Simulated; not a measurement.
An input and the part of its output that reports the observables at the nuclei.

The cell is a Materials Project structure (computed, not necessarily an observed phase), relaxed with PBE at fixed cell and then changed (z stretched by 4 %).

```yaml
crystal:
  lattice:
    - [5.7421280225, 0.0, 0.0]
    - [-2.8710640113, 4.9728287393, 0.0]
    - [0.0, 0.0, 7.088496428]
  atoms:
    - { symbol: K, position: [0.6666666667, 0.3333333333, 0.75] }
    - { symbol: K, position: [0.3333333333, 0.6666666667, 0.25] }
    - { symbol: K, position: [0.0, 0.0, 0.5] }
    - { symbol: K, position: [0.0, 0.0, 0.0] }
    - { symbol: C, position: [0.3333333333, 0.6666666667, 0.75] }
    - { symbol: C, position: [0.6666666667, 0.3333333333, 0.25] }
    - { symbol: O, position: [0.5943483521, 0.797174176, 0.75] }
    - { symbol: O, position: [0.4056516479, 0.202825824, 0.25] }
    - { symbol: O, position: [0.797174176, 0.5943483521, 0.25] }
    - { symbol: O, position: [0.202825824, 0.797174176, 0.75] }
    - { symbol: O, position: [0.202825824, 0.4056516479, 0.75] }
    - { symbol: O, position: [0.797174176, 0.202825824, 0.25] }
kpoints:
  mp_grid: { grid: [4, 4, 3] }
scf:
  occupations: { method: fermi_dirac, width: 0.02 }
hamiltonian:
  xc: pbe
  pseudopotentials: { kind: paw }
output:
  forces: true
  stress: true
  populations: true
  efg:
    quadrupole_moments_barn: { K: 0.0603, O: -0.02558 }
    contact_densities: true
  write_density: true
  write_potential: true
  elf: true
  volumetric_format: npy
```

```sh
dft run input.yaml --threads 1 --pin off --max-ram 3072MiB --backend cpu --events-out ev --progress --plain --runs-dir out
```

Of the output, the block on the nuclei alone is shown; the set-up, the SCF iterations, energies, forces and stress are cut. One atom of each set with nearly equal values is shown.

```
--- PAW observables at the nuclei: V_zz in 10²¹ V/m², potentials from the cell's mean, atoms counted from 1 ---
  atom   1  K  V_zz =    +4.599781   η = 0.0000   by run symmetry: allowed   C_q = +6.7067 MHz
            electrostatic potential = -2063.362085 V   contact ρ = 34766.733507 e/Å³
  atom   3  K  V_zz =    -1.041194   η = 0.0000   by run symmetry: allowed   C_q = -1.5181 MHz
            electrostatic potential = -2064.071643 V   contact ρ = 34766.946886 e/Å³
  atom   5  C  V_zz =    +2.644758   η = 0.0000   by run symmetry: allowed
            electrostatic potential = -407.967409 V   contact ρ = 867.246770 e/Å³
  atom   7  O  V_zz =   -11.669371   η = 0.9869   by run symmetry: allowed   C_q = +7.2178 MHz
            electrostatic potential = -619.202007 V   contact ρ = 2156.576910 e/Å³
```

Hardware: 1 thread of Arm Neoverse V1 (aarch64; 8 cores open to the job, memory cap 3.0 GiB, no GPU), a shared host with a load of 0.4 a core. Wall time 8.5 s, CPU time 8.5 s, peak memory 0.47 GiB.
